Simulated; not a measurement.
A generator proposed this cell of Si3Te.

```cif
data_structure
_symmetry_space_group_name_H-M 'P4/mmm'
_symmetry_Int_Tables_number 123
_cell_length_a 4.2064
_cell_length_b 4.2064
_cell_length_c 3.8447
_cell_angle_alpha 90.000
_cell_angle_beta 90.000
_cell_angle_gamma 90.000
_cell_volume 68.03
loop_
_atom_site_label
_atom_site_type_symbol
_atom_site_symmetry_multiplicity
_atom_site_Wyckoff_symbol
_atom_site_fract_x
_atom_site_fract_y
_atom_site_fract_z
_atom_site_occupancy
Si1 Si 2 e 0.00000 0.50000 0.50000 1
Si2 Si 1 c 0.50000 0.50000 0.00000 1
Te1 Te 1 a 0.00000 0.00000 0.00000 1
```

Method: DFT PBE, scalar-relativistic, plane waves, PAW. Cutoff 420 eV; k points 4×4×4 on the computed 4-atom cell (Γ-centred); Gaussian smearing, width 0.10 eV; no spin polarisation.

Formation energies are uncorrected and refer to the elements' standard structures at the same level.

Question: How far from equilibrium is it?

Answer: The pressure is 9.6 GPa (the mean over three directions, positive in compression), the largest force is 0.00 eV/Å (symmetry fixes the atoms), and the energy is +0.84 eV/atom against the elements. The shortest distance is 2.85 Å.

Question: How much does it gain on relaxing, and where does it end?

Answer: Relaxing gains about 0.15 eV/atom (the start's value is from the coarse mesh, so the gain is rough) in 19 ionic steps and ends at +0.69 eV/atom on the finer mesh. The symmetry stays P4/mmm (No. 123). The volume per atom grows by 10.4 %, from 17.0 to 18.8 Å³. The shortest distance goes from 2.85 Å (Si–Te and Si–Si) to 2.90 Å (Si–Te and Si–Si). The ratio c/a of the conventional cell changes by a factor of 0.77. Conventional cell: a = 4.750 Å, c = 3.327 Å. Around Si on a site of symmetry mmm lie 4 Si at 2.90 Å, 4 Te at 2.90 Å and 6 Si at 3.33–3.36 Å; Si on a site of symmetry 4/mmm is surrounded by 8 Si at 2.90 Å, 2 Si at 3.33 Å and 4 Te at 3.36 Å; around Te lie 8 Si at 2.90 Å, 2 Te at 3.33 Å and 4 Si at 3.36 Å.

The last run used a 10×10×14 mesh (in the run's order of axes) for its 4-atom cell and Gaussian smearing of 0.10 eV. Spin–orbit coupling, which can matter for Te, is left out. The reference form of Te is held partly by dispersion forces, which this level lacks. The relaxation can't lower the symmetry of the start. A structure relaxed within its symmetry needn't be a true minimum. Another cell of Si3Te relaxed alike, in P6_3/mmc, lies 283 meV/atom lower, so this cell isn't the stable form at this level.

Wall time of the runs, where recorded: PBE single point (4 atoms), 1.3 s; PBE cell relaxation (4 runs, 4 to 8 atoms), 9.9 s to 3.1 min each. They ran on one thread of Arm Neoverse V2. Launch command: `dft run input.yaml --threads 1 --pin off --max-ram 2560MiB --backend cpu --events-out ev --progress --plain --runs-dir out`. This isn't a like-for-like benchmark. The hosts were shared, and the program was a development build.
